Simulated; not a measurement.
**Strain and the gap of NaScSe2 (ordering on rocksalt)**

An ordered 4-atom cell of NaScSe2 on the rocksalt lattice (R-3m), relaxed with r2SCAN. Space group R-3m (No. 166), trigonal; conventional cell a = 3.927 Å, c = 20.638 Å, 22.96 Å³ an atom. Na has 6 Se at 2.98 Å; Sc has 6 Se at 2.72 Å; Se has 3 Sc at 2.72 Å and 3 Na at 2.98 Å.

The axes x, y and z are those of this cell:
```
CELL_PARAMETERS angstrom
1.96333 1.13353 6.87932
-1.96333 1.13353 6.87932
0.00000 -2.26706 6.87932
ATOMIC_POSITIONS crystal
Na 0.00000 0.00000 0.00000
Sc 0.50000 0.50000 0.50000
Se 0.23988 0.23988 0.23988
Se 0.76012 0.76012 0.76012
```

Unstrained: With PBE the valence top lies at Γ and the conduction bottom at F, 1.277 eV higher; the smallest vertical gap, at Γ, is 1.935 eV. With r2SCAN the valence top lies at Γ and the conduction bottom at F, 1.652 eV higher; the smallest vertical gap, at Γ, is 2.307 eV. HSE06 gives an indirect gap of 2.211 eV, from Γ to F; the least direct gap is 3.051 eV at Γ. Meshes: PBE 8×8×8, r2SCAN 8×8×8, HSE06 6×6×6. Strains are changes of length per length. After each strain the atoms were relaxed again with r2SCAN within the symmetry that the strain leaves, so tilts or polar shifts that break it weren't tested; points keep the names that they have in the unstrained zone. Values at 0 K without nuclear motion; spin polarisation is off, and the phase may be a hypothetical one.

Changes of the least gap in eV (an overlap counts as a negative gap):
```json
{"strain": "isotropic +1.5 % on every length", "volume change (%)": "+4.6", "space group": "R-3m", "PBE": "+0.098", "r2SCAN": "+0.097", "HSE06": "+0.115", "energy rise, r2SCAN (meV/atom)": "6.7"}
{"strain": "uniaxial -2.5 % along z", "volume change (%)": "-2.5", "space group": "R-3m", "PBE": "+0.013", "r2SCAN": "+0.015", "HSE06": "+0.011", "energy rise, r2SCAN (meV/atom)": "3.4"}
{"strain": "isotropic -2.5 % on every length", "volume change (%)": "-7.3", "space group": "R-3m", "PBE": "-0.194", "r2SCAN": "-0.193", "HSE06": "-0.226", "energy rise, r2SCAN (meV/atom)": "21.1"}
{"strain": "uniaxial +3.0 % along x", "volume change (%)": "+3.0", "space group": "C2/m", "PBE": "+0.029", "r2SCAN": "+0.025", "HSE06": "+0.038", "energy rise, r2SCAN (meV/atom)": "6.4"}
```

Isotropic +1.5 % on every length. HSE06: the gap goes from 2.211 to 2.326 eV (+0.115 eV); with r2SCAN the top three valence levels at Γ, grouped 2+1 from the top over 403 meV, become 2+1 over 359 meV. Stress change with r2SCAN, compression positive: xx -2.11, yy -2.11, zz -1.60 GPa. For HSE06, dE_g/d ln V = 2.6 eV over this step.

Uniaxial -2.5 % along z, other directions held. HSE06: the gap goes from 2.211 to 2.222 eV (+0.011 eV); with r2SCAN the top three valence levels at Γ, grouped 2+1 from the top over 403 meV, become 2+1 over 245 meV. Stress change with r2SCAN, compression positive: xx +0.68, yy +0.68, zz +1.93 GPa.

Isotropic -2.5 % on every length. HSE06: the gap goes from 2.211 to 1.985 eV (-0.226 eV); with r2SCAN the top three valence levels at Γ, grouped 2+1 from the top over 403 meV, become 2+1 over 478 meV. Stress change with r2SCAN, compression positive: xx +4.61, yy +4.61, zz +3.72 GPa. For HSE06, dE_g/d ln V = 3.0 eV over this step.

Uniaxial +3.0 % along x, other directions held. HSE06: the gap goes from 2.211 to 2.249 eV (+0.038 eV); with r2SCAN the top three valence levels at Γ, grouped 2+1 from the top over 403 meV, become 1+1+1 over 359 meV. Stress change with r2SCAN, compression positive: xx -2.88, yy -0.76, zz -0.64, yz -0.16 GPa.

The runs are scalar-relativistic, without spin-orbit coupling.

The splittings at Γ are without spin-orbit coupling, which regroups them where it is of like size or larger.

Wall times with 4 atoms in the input: PBE single point (5 runs), 2.9 to 7.5 s each; r2SCAN single point (5 runs), 6.7 to 15 s each; HSE06 single point (5 runs), 3.7 to 4.6 min each. They ran on 4 threads of Intel Xeon Platinum 8259CL (Skylake/Cascade Lake). Launch command: `dft run input.yaml --threads 4 --pin off --max-ram 4608MiB --backend cpu --events-out ev --progress --plain --runs-dir out`. The times give a sense of scale, and aren't a controlled comparison. The hosts were shared, so the times are rough. The program was a development build.
